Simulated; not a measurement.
Level of theory: DFT PBE, scalar-relativistic, plane waves, PAW. All cells share a 420 eV cutoff and Γ-centred k meshes spaced about 0.3 Å⁻¹ or finer (0.25 for metals, 2π included). No spin polarisation.

Relaxed structures of Nb3C5, with energies over the first row. Coordination counts C atoms around Nb (those within 1.25 times the shortest such distance or 1.15 times the sum of covalent radii; a plus sign parts nearer from farther groups; a slash parts the counts of unlike sites).

| # | form | sites | V (Å³/atom) | coordination | ΔE (meV/atom) |
| --- | --- | --- | --- | --- | --- |
| 1 | P4/mmm | Nb 2h, 1b; C 2g, 2h, 1a | 11.4 | Nb 1+4/8 | 0 |
| 2 | I4/mmm | Nb 2a, 4e; C 4e, 4e, 2b | 10.4 | Nb 6/6+4 | 69 |

A further structure, relaxed alike:

```
CELL_PARAMETERS angstrom
2.11037 -5.41062 0.00000
2.11037 5.41062 0.00000
0.00000 0.00000 9.76470
ATOMIC_POSITIONS crystal
Nb 0.15092 0.84908 0.96295
Nb 0.15092 0.84908 0.53705
Nb 0.72811 0.27189 0.75000
Nb 0.84908 0.15092 0.03705
Nb 0.84908 0.15092 0.46294
Nb 0.27189 0.72811 0.25000
C 0.92701 0.07299 0.81678
C 0.66724 0.33276 0.95784
C 0.92701 0.07299 0.68322
C 0.66724 0.33276 0.54216
C 0.07299 0.92701 0.18322
C 0.33276 0.66724 0.04216
C 0.07299 0.92701 0.31678
C 0.33276 0.66724 0.45784
C 0.18602 0.81398 0.75000
C 0.81398 0.18602 0.25000
```

Q: Where does it fall in the ranking, and at what energy?

A: It is the highest, 256 meV/atom above row 1, with space group Cmcm (No. 63) and 13.9 Å³/atom. Counting C atoms around Nb, this cell has Nb 4+1/6 and row 1 has Nb 1+4/8. This cell holds C–C pairs (shortest 1.30 Å); row 1 holds C–C units of three or more atoms (shortest 1.34 Å). Around Nb on a site of symmetry m lie 4 C at 2.11–2.12 Å and 1 C at 2.31 Å; around Nb on a site of symmetry m2m lie 6 C at 2.13–2.25 Å; C on a site of symmetry m has 1 C at 1.30 Å and 2 Nb at 2.25–2.31 Å; around C on a second site of symmetry m lie 4 Nb at 2.11–2.13 Å; 1 more site not described.

Even the lowest cell shown lies +0.17 eV/atom against the elements' standard structures at this level. Trial moments fell under 0.15 μB along the way in P4/mmm, I4/mmm and Cmcm; another start might hold them. With atoms moved at random, row 1 (by 139 meV/atom) fell into a lower structure. Row 2 and the further cell had no clear such test and can be saddle points. Some candidate types were left out of the draw beforehand, so a known form may be missing.

Wall time of the runs, where recorded: PBE single point (3 runs, 8 to 16 atoms), 20 to 72 s each on one thread; PBE cell relaxation (3 runs, 8 to 16 atoms), 1.9 to 13 min each on one thread; PBE phonon run, 8 min on 3 threads. They ran on Arm Neoverse V2. Launch command of the longest: `dft run input.yaml --threads 1 --pin off --max-ram 2560MiB --backend cpu --events-out ev --progress --plain --runs-dir out`. This isn't a like-for-like benchmark. The hosts were shared, and the program was a development build.
